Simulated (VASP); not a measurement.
# Settings for Si: band structure

Si, P6_3/mmc (no. 194), 4 atoms in the cell. PBEsol; PAW potentials Si (PBE set). VASP 6.6.1.

Wanted: band energies at the path's corners within 0.1 eV; smallest gap over path and mesh within 0.05 eV.

What the run is for: bands; Route: KPOINTS_OPT.

Caution: the series after EDIFF ran at its loose choice, so their scatter is partly unfinished convergence.

Band energies at the path's corners: the two highest filled and two next bands alone, counted from the valence top.

POSCAR:
```
Si
1.0
    3.8313174605      0.0000000000      0.0000000000
   -1.9156587303      3.3180182508      0.0000000000
    0.0000000000      0.0000000000      6.3326220002
Si
4
Direct
    0.6666666667      0.3333333333      0.9369905000
    0.3333333333      0.6666666667      0.4369905000
    0.6666666667      0.3333333333      0.5630095000
    0.3333333333      0.6666666667      0.0630095000
```

The series start from Plane-wave cutoff (eV): 280; k-point mesh: 5 × 5 × 3; Electronic threshold (eV): 1e-6; Precision mode (PREC): Accurate; Bands in all (NBANDS): 22; Aspherical gradient terms in the spheres (LASPH): yes. Each series keeps the choices made before it, and each single choice may use up half of a tolerance.

## Plane-wave cutoff (eV)

| Plane-wave cutoff (eV) | Band energies at the path's corners, largest deviation (eV) | Smallest gap over path and mesh (eV) | Time (s) |
|---|---|---|---|
| 200 | 0.06 | 0.306 | 20 |
| 240 | 0.03 | 0.297 | 22 |
| 280 | 0.02 | 0.290 | 26 |
| 320 | 0.01 | 0.291 | 25 |
| 390 | 0.00 | 0.289 | 56 |
| 490 (reference) | 0.00 | 0.289 | 67 |

Chosen: 240, the loosest value from which every tighter one stays within half of the tolerance.

## k-point mesh

| k-point mesh | Band energies at the path's corners, largest deviation (eV) | Smallest gap over path and mesh (eV) | Time (s) |
|---|---|---|---|
| 2 × 2 × 1 | 0.14 | 0.199 | 21 |
| 3 × 3 × 2 | 0.04 | 0.266 | 21 |
| 4 × 4 × 2 | 0.02 | 0.288 | 22 |
| 4 × 4 × 3 | 0.02 | 0.287 | 26 |
| 5 × 5 × 3 | 0.01 | 0.297 | 22 |
| 7 × 7 × 4 | 0.00 | 0.304 | 27 |
| 8 × 8 × 5 (reference) | 0.00 | 0.305 | 29 |

Chosen: 4 × 4 × 2.

## Electronic threshold (eV)

| Electronic threshold (eV) | Band energies at the path's corners, largest deviation (eV) | Smallest gap over path and mesh (eV) | Time (s) |
|---|---|---|---|
| 0.001 | 0.00 | 0.285 | 8.9 |
| 0.0001 | 0.00 | 0.288 | 12 |
| 1e-5 | 0.00 | 0.288 | 14 |
| 1e-6 | 0.00 | 0.288 | 13 |
| 1e-7 (reference) | 0.00 | 0.289 | 14 |

Chosen: 0.001.

## Precision mode (PREC)

| Precision mode (PREC) | Band energies at the path's corners, largest deviation (eV) | Smallest gap over path and mesh (eV) | Time (s) |
|---|---|---|---|
| SingleN | 0.00 | 0.287 | 5.3 |
| Normal | 0.00 | 0.285 | 5.2 |
| Accurate (reference) | 0.00 | 0.285 | 8.9 |

Chosen: SingleN.

## Bands in all (NBANDS)

| Bands in all (NBANDS) | Band energies at the path's corners, largest deviation (eV) | Smallest gap over path and mesh (eV) | Time (s) |
|---|---|---|---|
| 10 | 0.05 | 0.287 | 3.4 |
| 11 | 0.01 | 0.287 | 3.4 |
| 12 | 0.02 | 0.287 | 3.3 |
| 14 | 0.00 | 0.287 | 4.9 |
| 22 | 0.00 | 0.287 | 5.3 |
| 32 (reference) | 0.00 | 0.287 | 8.4 |

Chosen: 10.

## Aspherical gradient terms in the spheres (LASPH)

| Aspherical gradient terms in the spheres (LASPH) | Band energies at the path's corners, largest deviation (eV) | Smallest gap over path and mesh (eV) | Time (s) |
|---|---|---|---|
| no | 0.00 | 0.287 | 2.2 |
| yes (reference) | 0.00 | 0.287 | 3.4 |

Chosen: no.

## All choices together

| Input | Band energies at the path's corners, largest deviation (eV) | Smallest gap over path and mesh (eV) | Time (s) |
|---|---|---|---|
| the program's defaults (naive) | 0.02 | 0.283 | 9.6 |
| chosen settings | 0.08 | 0.287 | 2.2 |
| reference settings throughout | 0.00 | 0.297 | 322 |

The tolerance is met.

## The input

INCAR:
```
ALGO     = Normal         # electronic algorithm
EDIFF    = 0.001          # SCF threshold, eV
EFERMI   = MIDGAP       
ENCUT    = 240            # plane-wave cutoff, eV
GGA      = PS             # functional
GGA_COMPAT= F            
ISMEAR   = 0              # smearing method
LASPH    = F              # aspherical terms in the spheres
LCHARG   = F              # write CHGCAR
LREAL    = F              # projectors in reciprocal space
LWAVE    = F              # write WAVECAR
NBANDS   = 10             # bands
NELM     = 120            # most SCF steps
PREC     = SingleN        # precision mode
SIGMA    = 0.03           # smearing width, eV
```

KPOINTS:
```
Automatic mesh
0
Gamma
  4 4 2
  0 0 0
```

KPOINTS_OPT:
```
path GMKGALHA,LM,KH
5
line-mode
reciprocal
 0.0000000000  0.0000000000  0.0000000000  G
 0.5000000000  0.0000000000  0.0000000000  M

 0.5000000000  0.0000000000  0.0000000000  M
 0.3333333333  0.3333333333  0.0000000000  K

 0.3333333333  0.3333333333  0.0000000000  K
 0.0000000000  0.0000000000  0.0000000000  G

 0.0000000000  0.0000000000  0.0000000000  G
 0.0000000000  0.0000000000  0.5000000000  A

 0.0000000000  0.0000000000  0.5000000000  A
 0.5000000000  0.0000000000  0.5000000000  L

 0.5000000000  0.0000000000  0.5000000000  L
 0.3333333333  0.3333333333  0.5000000000  H

 0.3333333333  0.3333333333  0.5000000000  H
 0.0000000000  0.0000000000  0.5000000000  A

 0.5000000000  0.0000000000  0.5000000000  L
 0.5000000000  0.0000000000  0.0000000000  M

 0.3333333333  0.3333333333  0.0000000000  K
 0.3333333333  0.3333333333  0.5000000000  H
```

Commands:
```
cat potpaw_PBE.64/Si/POTCAR > POTCAR
mpirun -np 1 vasp_std > vasp.out
```

The naive input happens to agree within the tolerance here, in 9.6 s.

Limits: PBEsol gaps are mostly well below measured ones; 5 points a segment give these numbers, but are too few to draw the bands.

The chosen input took VASP 6.6.1 2.2 s on 1 core (Intel Xeon Platinum 8488C (Sapphire Rapids)), a shared host.
